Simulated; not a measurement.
**A sheet of HfTeSe under strain**

A free-standing layer, 3 atoms in a cell of 3.823 × 3.823 Å at 120° (1T type), 3.36 Å between its outer nuclei, built from a prototype, its stability not tested in these runs. The program: PBE+D3(BJ), PAW, 420 eV, 12×12×1 mesh. It is strained by x per cent equally along both axes, atoms relaxed; y is the tensile stress along x per length. The small cell can't ripple, as a free sheet would under compression.

| x (%) | y (N/m) |
| --- | --- |
| -4.0 | -2.82 |
| -2.0 | -1.11 |
| 0.0 | 0.00 |
| 2.0 | 1.26 |
| 4.0 | 2.33 |
| 7.0 | ? |

Fit y = c1 x + c2 x² to the other rows, give the stiffness, and predict the missing row.

Least squares on the rows shown. y = 0.6335 x − 0.01331 x². The stiffness C11 + C12 is 100 c1 = 63 N/m, and the parabola would peak at x = 24 %, far outside the rows, so that is no strength. With a term in x³ added, the coefficient of x becomes 0.5754, 9 % less, which shows how far this figure hangs on the form. At x = 7.0 the fit asked for gives 3.78 N/m. The run gave 3.76 N/m, so the fit is 0.02 N/m too high, within the rms miss on the fitted rows (0.11 N/m). The form still works here, 38 % of the fitted range beyond its end.

Spin–orbit coupling is left out, which can shift energies with elements as heavy as these.

Wall-clock times with 3 atoms in the input, where recorded: PBE+D3(BJ) relaxation (5 runs), 74 to 98 s each; PBE+D3(BJ) cell relaxation, 1.8 min. They ran on one thread (processor not recorded). Each time covers all that its run computed. The program was a development build.
